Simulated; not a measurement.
The calculation used DFT PBE, scalar-relativistic, plane waves, PAW. Settings: cutoff 420 eV, Γ-centred meshes spaced at most about 0.3 Å⁻¹, and about 0.25 Å⁻¹ or finer for metals (2π included), Gaussian smearing. No spin polarisation.

These are static total energies at zero pressure.

Two relaxed structures of Sc₅S:

A.

Space group I4/m (No. 87). a = 7.556 Å, b = 7.556 Å, c = 4.924 Å, α = 90.00°, β = 90.00°, γ = 90.00°
| atom | site | symmetry | x | y | z |
| --- | --- | --- | --- | --- | --- |
| Sc | 8h | m.. | 0.1033 | 0.3130 | 0.0000 |
| Sc | 2b | 4/m.. | 0.0000 | 0.0000 | 0.5000 |
| S | 2a | 4/m.. | 0.0000 | 0.0000 | 0.0000 |

B.

Space group P-3m1 (No. 164). a = 3.408 Å, b = 3.408 Å, c = 13.779 Å, α = 90.00°, β = 90.00°, γ = 120.00°
```
atom  site  symmetry       x       y       z
  Sc    2d       3m.  0.6667  0.3333  0.8828
  Sc    2d       3m.  0.3333  0.6667  0.6897
  Sc    1b      -3m.  0.0000  0.0000  0.5000
   S    1a      -3m.  0.0000  0.0000  0.0000
```

Question: Which is lower in energy, and by how much?

Answer: B is lower, by 31 meV/atom. A has space group I4/m (No. 87), 23.4 Å³/atom and no gap on its mesh; B has space group P-3m1 (No. 164), 23.1 Å³/atom and no gap. Counting Sc atoms around S (those within 1.25 times the shortest such distance or 1.15 times the sum of covalent radii), A and B both have S 6. Both come from invented guesses.

A magnetic state wasn't ruled out in cells without spin, among them I4/m, P-3m1. Cells relaxed within their symmetry can be saddle points.
